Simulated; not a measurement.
An input (plane waves, PAW) for GdSe in the rocksalt structure that has something wrong with it:

```yaml
crystal:
  lattice:
    - [0.0, 2.9275749692, 2.9275749692]
    - [2.9275749692, 0.0, 2.9275749692]
    - [2.9275749692, 2.9275749692, 0.0]
  atoms:
    - { symbol: Gd, position: [0.5, 0.5, 0.5], spin: 7.0, spin_axis: [0.0, 0.0, 1.0] }
    - { symbol: Se, position: [0.0, 0.0, 0.0] }
basis:
  ecutwfc: 420
  ecutrho_ratio: 4
kpoints:
  mp_grid: { grid: [10, 10, 10] }
hamiltonian:
  xc: pbe
  hubbard: { sites: [{ species: Gd, l: g, u_eff: 30.0 }] }
scf:
  occupations: { method: gaussian, width: 0.05 }
  max_iter: 100
output:
  forces: true
  stress: true
magnetization:
  noncollinear: true
  spin_orbit: true
```

Launched as:
```sh
dft run input.yaml --threads 4 --pin off --max-ram 8192MiB --backend cpu --events-out ev --progress --plain --runs-dir out
```

**Question.** What is wrong with it?

**Answer.** A U on a shell that isn't there. Against the sound input: hamiltonian.hubbard: {"sites": [{"species": "Gd", "l": "g", "u_eff": 30.0}]} (the cap on iterations is only a precaution).

What the program printed:

```
Error: YAML parse error: error: line 16 column 12: hamiltonian.hubbard: unknown variant `g`, expected one of `s`, `p`, `d`, `f`
  --> <input>:16:12
   |
```

The input was refused before any iteration. It ran for 0.02 s on 4 threads of Arm Neoverse V1, on a shared host, peak memory 0.022 GiB. The run before the change (PBE with spin–orbit coupling, 420 eV, 10×10×10 mesh) gave:

| run | P (GPa) | gap on the mesh (eV) | cell moment (μB) | largest force component (eV/Å) |
| --- | --- | --- | --- | --- |
| sound | 0.0 | metal | 6.69 | 0.000 |

The two runs also differ in their start: the sound one had the moments 7.06, 0.00 μB typed, and went on from the state of an earlier run.

The start was a prototype's sites filled with these elements; the Crystallography Open Database holds the compound in this structure.

Of that run: Without a U the 4f levels of Gd lie too near the Fermi level, so their share of the states there, and what hangs on it, is overstated. No antiparallel order was tried.

On the Gd 4f shell the spin moment is 6.66 μB and the orbital moment 0.30 μB, parallel to it, 6.96 μB net (projected on atomic orbitals, along the moments' axis).
